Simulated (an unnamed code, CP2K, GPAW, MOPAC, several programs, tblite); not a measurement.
**KScSe₂ (ordering on rocksalt) from semi-empirical methods to plane-wave DFT**

An ordered 8-atom cell of KScSe₂ on the rocksalt lattice (Pmmn), relaxed with r2SCAN in the unnamed code, was computed with several methods. It is orthorhombic, Pmmn (No. 59); conventional cell a = 3.914 Å, b = 5.906 Å, c = 9.100 Å, 26.29 Å³ an atom. Around K lie 6 Se at 3.05–3.34 Å; around Se lie 2 Sc at 2.65 Å and 4 K at 3.05–3.34 Å; around Sc lie 6 Se at 2.65–2.96 Å; around Se lie 4 Sc at 2.72–2.96 Å and 2 K at 3.34 Å. Spin-unpolarised throughout. Whether this structure exists isn't addressed.

```cif
data_structure
_symmetry_space_group_name_H-M 'Pmmn:1'
_symmetry_Int_Tables_number 59
_cell_length_a 3.9139
_cell_length_b 5.9063
_cell_length_c 9.0996
_cell_angle_alpha 90.000
_cell_angle_beta 90.000
_cell_angle_gamma 90.000
_cell_volume 210.35
loop_
_atom_site_label
_atom_site_type_symbol
_atom_site_symmetry_multiplicity
_atom_site_Wyckoff_symbol
_atom_site_fract_x
_atom_site_fract_y
_atom_site_fract_z
_atom_site_occupancy
K1 K 2 a 0.00000 0.00000 0.89261 1
Se1 Se 2 b 0.00000 0.50000 0.81001 1
Sc1 Sc 2 a 0.00000 0.00000 0.38643 1
Se2 Se 2 b 0.00000 0.50000 0.40530 1
```

Gaps and times are for a single point on this cell; volume and bulk modulus come from each method's own relaxation or energy curve at fixed shape, which is too stiff where a cell has free coordinates or axes. Times are rough, from shared hosts (Arm Neoverse V2), and each method has its own mesh and cell size. A double dagger marks a value from a curve with shape and coordinates held. GFN1-xTB (tblite) and PM7 (MOPAC): levels, charges or heat of formation failed a check of plausibility, so no values are given. PM6 (MOPAC), PM7 (MOPAC), GFN1-xTB (tblite), GFN2-xTB (tblite) treat a cluster of cells at its zone centre, which samples few k points: where these miss a band edge, the gap comes out too large for that reason alone. Gaps from k meshes are read at a limited set of points (mesh, symmetry points, PBE's band edges), so each method's own least gap may be somewhat smaller. xTB and the PM methods were fitted mostly to molecules, and can miss a solid's gap by electronvolts. Minimal bases can be far off for gaps. GLLB-SC's gap includes the derivative discontinuity. d marks a direct gap, i an indirect one (no mark: not told apart), a dash a value that wasn't computed or didn't pass its checks.

```json
{"method": "GFN1-xTB (tblite)", "kind": "tight binding", "gap (eV)": "–", "own volume (Å³/atom)": "–", "bulk modulus (GPa)": "–", "atoms computed": "48", "processor time": "–"}
{"method": "light PBE (260 eV, its own mesh)", "kind": "light plane-wave", "gap (eV)": "1.21 i", "own volume (Å³/atom)": "27.03‡", "bulk modulus (GPa)": "49‡", "atoms computed": "8", "processor time": "5.2 s"}
{"method": "PM7 (MOPAC)", "kind": "semi-empirical", "gap (eV)": "–", "own volume (Å³/atom)": "–", "bulk modulus (GPa)": "–", "atoms computed": "48", "processor time": "–"}
{"method": "GFN2-xTB (tblite)", "kind": "tight binding", "gap (eV)": "1.24", "own volume (Å³/atom)": "26.43‡", "bulk modulus (GPa)": "34‡", "atoms computed": "48", "processor time": "–"}
{"method": "PM6 (MOPAC)", "kind": "semi-empirical", "gap (eV)": "3.33", "own volume (Å³/atom)": "–", "bulk modulus (GPa)": "–", "atoms computed": "48", "processor time": "–"}
{"method": "PBE/SZV (CP2K)", "kind": "small basis", "gap (eV)": "1.26 i", "own volume (Å³/atom)": "26.95‡", "bulk modulus (GPa)": "52‡", "atoms computed": "8", "processor time": "–"}
{"method": "PBE", "kind": "semilocal", "gap (eV)": "1.29 i", "own volume (Å³/atom)": "26.77", "bulk modulus (GPa)": "47‡", "atoms computed": "8", "processor time": "35 s"}
{"method": "PBE/DZVP (CP2K)", "kind": "small basis", "gap (eV)": "1.29 i", "own volume (Å³/atom)": "26.79‡", "bulk modulus (GPa)": "48‡", "atoms computed": "8", "processor time": "–"}
{"method": "r2SCAN", "kind": "semilocal", "gap (eV)": "1.65 i", "own volume (Å³/atom)": "26.29", "bulk modulus (GPa)": "52‡", "atoms computed": "8", "processor time": "74 s"}
{"method": "GLLB-SC (GPAW)", "kind": "model potential", "gap (eV)": "2.77", "own volume (Å³/atom)": "–", "bulk modulus (GPa)": "–", "atoms computed": "8", "processor time": "–"}
```

Against r2SCAN (1.65 eV) the nearest gap at the points sampled is that of PBE/DZVP (CP2K) (-0.35 eV) and the farthest that of PM6 (MOPAC) (+1.68 eV). r2SCAN is only a yardstick of convenience: semilocal gaps usually lie below measured ones, which GLLB-SC and hybrids aim to mend.

Volumes against r2SCAN's: PBE +1.8 %.

The runs are scalar-relativistic, without spin-orbit coupling.
